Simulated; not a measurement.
**CoP: the effect of strain**

CoP:

```
CELL_PARAMETERS angstrom
2.73911 0.00000 0.00000
0.00000 2.73911 0.00000
0.00000 0.00000 2.90121
ATOMIC_POSITIONS crystal
Co 0.00000 0.00000 0.00000
P 0.50000 0.50000 0.50000
```

The cell was built by a generator and needn't be a form met in nature.

Alike in all runs:

```yaml
Program: an electronic-structure code
Task: single point
Functional: PBE
Potentials_or_basis: built-in PAW
Cutoff: "420 eV (not typed: the program's choice for these potentials)"
k_mesh: 8 × 8 × 7
Occupations: fermi-dirac, width 0.05 eV
Spin: collinear spin, ferromagnetic start
Starting_moments: "[2.0, 0.0] μB"
Kind_of_strain: uniaxial
```

Problem. One run gave: pressure -0.7 GPa; moment 0.62 μB. Which strain did it use?
A. 0.02
B. 0
C. 0.01
D. -0.01
E. 0.04

Solution. C.

```csv
strain,k mesh,pressure (GPa),moment (μB)
-0.02,8 × 8 × 8,4.1,0.40
-0.01,8 × 8 × 8,2.6,0.50
0,8 × 8 × 8,1.0,0.57
0.01,8 × 8 × 8,-0.7,0.62
0.02,8 × 8 × 7,-3.1,0.56
0.04,8 × 8 × 7,-5.9,0.65
```

Caveats: a cell with one magnetic atom can't hold antiferromagnetic order, which such compounds often take (some runs).

Time and hardware: 6 timed runs behind this (PBE single point; inputs of 2 atoms) took 2.7 to 4.1 s of wall time each (median 3.7 s), on 2 threads of Arm Neoverse V1. The hosts were shared with other jobs. The program was a development build.
